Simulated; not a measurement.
Free-standing sheet of PtSe₂ (a trial structure of the 1T type):

```xyz
3
Lattice="3.7061 0.0000 0.0000 -1.8531 3.2096 0.0000 0.0000 0.0000 32.0000" Properties=species:S:1:pos:R:3 pbc="T T F"
Pt    0.0000    0.0000   16.0000
Se    0.0000    2.1397   17.3251
Se    1.8531    1.0699   14.6749
```

All numbers below come from DFT PBE+D3(BJ), scalar-relativistic, plane waves, PAW. Settings: cutoff 420 eV, Γ-centred mesh 12×12×1 on the computed 3-atom cell, Gaussian smearing of 0.02 eV; no spin polarisation. No periodic images along c.

Without a field its gap is 1.36 eV.

Question: An external electric field is applied along +c with the atoms held. How do the gap, the energy and the largest force respond?

Answer:
| field (V/Å) | gap | ΔE (meV/cell) | largest force (eV/Å) |
| --- | --- | --- | --- |
| -0.20 | 1.38 eV | -6.5 | 0.002 |
| +0.10 | 1.38 eV | -1.6 | 0.001 |
| +0.20 | 1.38 eV | -6.5 | 0.002 |
| +0.35 | 1.38 eV | -19.9 | 0.005 |

Spin-orbit coupling is left out, which matters for the bands of heavy elements.

Cost: 5 runs of about 3.3 core-minutes in all, on Intel Xeon Platinum 8488C (Sapphire Rapids), Arm Neoverse V2 (shared hosts).